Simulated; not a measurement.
All numbers below come from an electronic-structure code, DFT PBE, scalar-relativistic, plane waves, PAW, and for the lanthanide a 4f-in-core norm-conserving potential. Settings: cutoff 770 eV, Γ-centred meshes spaced at most about 0.3 Å⁻¹, and about 0.25 Å⁻¹ or finer for metals (2π included), Gaussian smearing. No spin polarisation.

These are static total energies at zero pressure.

Two relaxed structures of Er2O:

A.

```cif
data_structure
_symmetry_space_group_name_H-M 'P4_2/mmc'
_symmetry_Int_Tables_number 131
_cell_length_a 3.6576
_cell_length_b 3.6576
_cell_length_c 11.7478
_cell_angle_alpha 90.000
_cell_angle_beta 90.000
_cell_angle_gamma 90.000
_cell_volume 157.16
loop_
_atom_site_label
_atom_site_type_symbol
_atom_site_symmetry_multiplicity
_atom_site_Wyckoff_symbol
_atom_site_fract_x
_atom_site_fract_y
_atom_site_fract_z
_atom_site_occupancy
Er1 Er 4 i 0.00000 0.50000 0.85009 1
O1 O 2 e 0.00000 0.00000 0.75000 1
```

B.

```cif
data_structure
_symmetry_space_group_name_H-M 'P-3m1'
_symmetry_Int_Tables_number 164
_cell_length_a 3.4720
_cell_length_b 3.4720
_cell_length_c 5.6222
_cell_angle_alpha 90.000
_cell_angle_beta 90.000
_cell_angle_gamma 120.000
_cell_volume 58.69
loop_
_atom_site_label
_atom_site_type_symbol
_atom_site_symmetry_multiplicity
_atom_site_Wyckoff_symbol
_atom_site_fract_x
_atom_site_fract_y
_atom_site_fract_z
_atom_site_occupancy
Er1 Er 2 d 0.33333 0.66667 0.23780 1
O1 O 1 a 0.00000 0.00000 0.00000 1
```

Task: Which form is favoured at zero pressure, and by what margin per atom?

Result: B is lower, by 61 meV/atom. A has space group P4_2/mmc (No. 131), 26.2 Å³/atom and no gap on its mesh; B has the anti-cadmium iodide type, space group P-3m1 (No. 164), 19.6 Å³/atom and no gap. Counting O atoms around Er (those within 1.25 times the shortest such distance or 1.15 times the sum of covalent radii, 1.27 where that leaves under three), A has Er 2 and B has Er 3. The denser one is the lower, and pressure would at first widen the difference. In A, around Er lie 2 O at 2.17 Å and 9 Er at 3.50–3.66 Å; O has 4 Er at 2.17 Å. In B, around Er lie 3 O at 2.41 Å and 12 Er at 3.34–3.57 Å; O is surrounded by 6 Er at 2.41 Å. Both come from invented guesses. Shaken at random and relaxed again, B came back.

Cells without such a test can be saddle points.

The lanthanide is trivalent by construction, without f bands, f moments or other valences.
